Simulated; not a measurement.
The calculation used DFT PBE, scalar-relativistic, plane waves, PAW. Settings: cutoff 420 eV, Γ-centred meshes spaced at most about 0.3 Å⁻¹, and about 0.25 Å⁻¹ or finer for metals (2π included), Gaussian smearing. No spin polarisation.

Temperature and zero-point effects are left out.

Question: Which of these relaxed structures of MgCd2SO2 is the lowest in energy?
A.

Space group P4/mmm (No. 123). a = 4.218 Å, b = 4.218 Å, c = 5.554 Å, α = 90.00°, β = 90.00°, γ = 90.00°
```csv
atom,site,symmetry,x,y,z
Mg,1b,4/mmm,0.0000,0.0000,0.5000
Cd,2h,4mm,0.5000,0.5000,0.7423
S,1a,4/mmm,0.0000,0.0000,0.0000
O,2f,mmm.,0.5000,0.0000,0.0000
```

B.

Space group I4/mmm (No. 139). a = 4.255 Å, b = 4.255 Å, c = 10.968 Å, α = 90.00°, β = 90.00°, γ = 90.00°
```csv
atom,site,symmetry,x,y,z
Mg,2b,4/mmm,0.5000,0.5000,0.0000
Cd,4d,-4m2,0.0000,0.5000,0.2500
S,2a,4/mmm,0.0000,0.0000,0.0000
O,4e,4mm,0.0000,0.0000,0.3221
```

Answer: B. The other, A, lies 0.94 eV/atom higher. Counting O or S atoms around Cd and Mg (for each partner element, those within 1.25 times its shortest distance or 1.15 times the sum of covalent radii, where it is the nearest in units of that sum or under 1.3; a plus sign parts groups by distance over the sum of covalent radii; the shortest distance is added where it exceeds 1.18 times the sum of covalent radii): B has Mg 2+4, Cd 4; A has Mg 2, Cd 4 from 2.5 Å. Both come from invented guesses.

Cells relaxed within their symmetry can be saddle points. Some types were kept out of the candidates beforehand, so the set may lack a known form.
